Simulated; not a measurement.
Computed with DFT PBE, scalar-relativistic, plane waves, PAW. All cells share a 420 eV cutoff and Γ-centred k meshes spaced at most about 0.3 Å⁻¹ (about 0.25 or finer for metals, 2π included). No spin polarisation.

Each guess is relaxed in cell and atoms at zero pressure, on a coarse mesh first where it starts far from rest and then on a converged one. The steps can't lower the symmetry of the start, but it can rise. Energies are static (0 K, no zero-point motion).

Two unrelaxed guesses for Sc₃NbO₂:

A.

```
CELL_PARAMETERS angstrom
4.25913 0.00000 0.00000
-2.12957 3.68852 0.00000
0.00000 0.00000 5.53926
ATOMIC_POSITIONS crystal
Sc 0.33333 0.66667 0.00000
Sc 0.66667 0.33333 0.00000
Sc 0.00000 0.00000 0.00000
Nb 0.00000 0.00000 0.50000
O 0.33333 0.66667 0.50000
O 0.66667 0.33333 0.50000
```

B.

```
CELL_PARAMETERS angstrom
5.22605 0.00000 0.00000
-2.61303 4.52589 0.00000
0.00000 0.00000 3.96977
ATOMIC_POSITIONS crystal
Sc 0.50000 0.50000 0.50000
Sc 0.50000 0.00000 0.50000
Sc 0.00000 0.50000 0.50000
Nb 0.00000 0.00000 0.00000
O 0.66667 0.33333 0.00000
O 0.33333 0.66667 0.00000
```

Question: Where do they end, and which end is lower?

Answer: B ends lower, by 1.25 eV/atom. A: P6/mmm at 14.5 Å³/atom → P6/mmm at 17.5 Å³/atom; B: P6/mmm at 15.6 Å³/atom → P6/mmm at 14.9 Å³/atom. Counting O atoms around Nb and Sc (those within 1.25 times the shortest such distance or 1.15 times the sum of covalent radii; the shortest distance is added where it is long for a bond; a slash parts the counts of unlike sites), the end of A has Sc 2/12 from 3.7 Å, Nb 6 from 3.1 Å and the end of B has Sc 4, Nb 6 from 3.5 Å. End of A. Conventional cell: a = 5.302 Å, c = 4.315 Å. Sc on a site of symmetry -6m2 has 2 O at 2.16 Å and 6 Sc at 3.06 Å; Nb has 2 Sc at 2.16 Å; O has 2 Sc at 2.16 Å; 1 more site not described. End of B. Conventional cell: a = 6.107 Å, c = 2.767 Å. Around Sc lie 4 O at 2.24 Å, 2 Sc at 2.77 Å, 4 Sc at 3.05 Å and 4 Nb at 3.35 Å; around Nb lie 2 Nb at 2.77 Å and 12 Sc at 3.35 Å; O has 6 Sc at 2.24 Å and 2 O at 2.77 Å.

Ends held by symmetry can be saddle points. Neither end is the lowest form computed: that has space group P-3m1 (No. 164) and lies 0.35 eV/atom below the better end. A magnetic state wasn't ruled out in cells without spin, among them P6/mmm at 14.9 Å³/atom, P6/mmm at 17.5 Å³/atom. Some types were kept out of the candidates beforehand, so the set may lack a known form.
